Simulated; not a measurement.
All numbers below come from an electronic-structure code, DFT PBE, scalar-relativistic, plane waves, PAW. Cutoff 420 eV, Γ-centred meshes of about 0.25 Å⁻¹ or finer for metals and 0.3 Å⁻¹ for insulators (2π included), Gaussian smearing. No spin polarisation.

All energies are static (0 K, no zero-point motion).

Compare these two cells of Zr3ZnN3, each relaxed at this level.

A.

```cif
data_structure
_symmetry_space_group_name_H-M 'P6_3/m'
_symmetry_Int_Tables_number 176
_cell_length_a 6.9309
_cell_length_b 6.9309
_cell_length_c 4.5235
_cell_angle_alpha 90.000
_cell_angle_beta 90.000
_cell_angle_gamma 120.000
_cell_volume 188.19
loop_
_atom_site_label
_atom_site_type_symbol
_atom_site_symmetry_multiplicity
_atom_site_Wyckoff_symbol
_atom_site_fract_x
_atom_site_fract_y
_atom_site_fract_z
_atom_site_occupancy
Zr1 Zr 6 h 0.08118 0.35509 0.75000 1
Zn1 Zn 2 c 0.66667 0.33333 0.75000 1
N1 N 6 h 0.35462 0.28681 0.75000 1
```

B.

```cif
data_structure
_symmetry_space_group_name_H-M 'P4/mmm'
_symmetry_Int_Tables_number 123
_cell_length_a 3.1990
_cell_length_b 3.1990
_cell_length_c 8.9107
_cell_angle_alpha 90.000
_cell_angle_beta 90.000
_cell_angle_gamma 90.000
_cell_volume 91.19
loop_
_atom_site_label
_atom_site_type_symbol
_atom_site_symmetry_multiplicity
_atom_site_Wyckoff_symbol
_atom_site_fract_x
_atom_site_fract_y
_atom_site_fract_z
_atom_site_occupancy
Zr1 Zr 1 b 0.00000 0.00000 0.50000 1
Zr2 Zr 2 h 0.50000 0.50000 0.77516 1
Zn1 Zn 1 a 0.00000 0.00000 0.00000 1
N1 N 2 g 0.00000 0.00000 0.74709 1
N2 N 1 d 0.50000 0.50000 0.50000 1
```

Question: Which would you expect to be lower, and how large is the difference?

Answer: B is lower, by 264 meV/atom. A has space group P6_3/m (No. 176), 13.4 Å³/atom and no gap on its mesh; B has space group P4/mmm (No. 123), 13.0 Å³/atom and no gap. Counting N atoms around Zn and Zr (those within 1.25 times the shortest such distance or 1.15 times the sum of covalent radii; a plus sign parts nearer from farther groups; a slash parts the counts of unlike sites), A has Zr 4+1, Zn 3 and B has Zr 5/6, Zn 2. The denser one is the lower, and pressure would at first widen the difference. Both come from trial cells of a structure search.

Trial moments fell under 0.15 μB along the way in P6_3/m and P4/mmm; another start might hold them. B has imaginary phonons (to 32i cm⁻¹ on its k mesh, which matters in a metal), so it may be a saddle point. A kick in its own cell came back all the same. Other cells relaxed within their symmetry can be saddle points.

Wall times, where recorded: PBE single point (2 runs, 7 to 14 atoms), 17 to 43 s each on one thread; PBE cell relaxation (2 runs, 7 to 14 atoms), 2.6 to 5.9 min each on one thread; PBE phonon run, 10 min on 3 threads. They ran on AMD EPYC 7R43 (Zen 3). Launch command of the longest: `dft run input.yaml --threads 3 --pin off --max-ram 7680MiB --backend cpu --events-out ev --progress --plain --runs-dir out`. Each time covers all that its run computed. The hosts were shared, and the program was a development build.
